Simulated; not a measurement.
BaHfRe3B under compression: one row to predict

The structure comes from a generated guess, relaxed at this level; another structure or a mixture of phases may lie lower.

These are results of DFT PBE, scalar-relativistic, plane waves, PAW, not measurements. Settings of the last relaxation (6-atom cell): 420 eV, 8×8×6 k points, Gaussian smearing of 0.10 eV, no spin polarisation.

```
CELL_PARAMETERS angstrom
4.24917 0.00000 0.00000
0.00000 4.24917 0.00000
0.00000 0.00000 6.44900
ATOMIC_POSITIONS crystal
Ba 0.00000 0.00000 0.53885
Hf 0.50000 0.50000 0.27196
Re 0.00000 0.50000 0.98519
Re 0.50000 0.00000 0.98519
Re 0.50000 0.50000 0.76209
B 0.00000 0.00000 0.06714
```

The cell was set to several volumes, with shape and atoms relaxed at each where symmetry leaves them free. Pressure is positive in compression, and energies count from the lowest row. No row has a gap on its mesh.

```csv
row,V (Å³/atom),P (GPa),ΔE (meV/atom)
1,17.078,18.94,125.3
2,17.660,?,?
3,18.242,8.22,28.1
4,18.824,3.74,6.6
5,19.407,0.00,0.0
6,19.989,-3.00,5.8
7,20.571,-5.16,21.0
8,21.347,-6.47,50.2
```

Question: Find B = −V·ΔP/ΔV from rows 4 and 6 and from rows 1 and 3, and from the two its slope B′ and its value B0 at zero pressure.

Answer: Rows 4 and 6 give −(18.824 + 19.989)/2 × (-3.00 − (3.74))/(19.989 − 18.824) = 112.3 GPa at a mean pressure of 0.37 GPa. Rows 1 and 3 give −(17.078 + 18.242)/2 × (8.22 − (18.94))/(18.242 − 17.078) = 162.6 GPa at a mean pressure of 13.58 GPa. So B′ = (162.6 − 112.3)/(13.58 − (0.37)) = 3.81 and B0 = 112.3 − 3.81 × (0.37) = 110.9 GPa. A third-order Birch–Murnaghan fit to all the energies gives B0 = 105.1 GPa and B′ = 5.8, with a misfit of 0.7 meV/atom rms that points to a change of structure or state along the series.

Question: Estimate the pressure and energy of row 2.

Answer: From row 5, V0 = 19.407 × (1 + (0.00)/110.9) = 19.407 Å³/atom. Murnaghan's form P = (B0/B′)·[(V0/V)^B′ − 1] gives (110.9/3.81) × [(19.407/17.660)^3.81 − 1] = 12.59 GPa; the computed pressure is 13.29 GPa, so the estimate is off by -0.70 GPa. The work of compression from row 3, with the mean of the two pressures, gives ΔE = 28.1 + (12.59 + 8.22)/2 × (18.242 − 17.660)/160.2 × 1000 = 65.9 meV/atom (1 eV/Å³ = 160.2 GPa); the computed value is 67.5 meV/atom.

These runs have no spin–orbit coupling, which can matter for Hf and Re. All volumes keep the k mesh of the relaxed cell. A later test with randomly moved atoms came back to the same energy, though modes that don't fit the test's cell weren't probed.

Wall time of the runs with 6 atoms in the input, where recorded: PBE cell relaxation (2 runs), 74 to 93 s each; PBE fixed-volume relaxation (7 runs), 89 s to 2.2 min each. They ran on one thread of Intel Xeon 6975P-C (Granite Rapids). Launch command: `dft run input.yaml --threads 1 --pin off --max-ram 2560MiB --backend cpu --events-out ev --progress --plain --runs-dir out`. The times give a sense of scale, and aren't a controlled comparison. The hosts were shared with other jobs. The program was a development build.
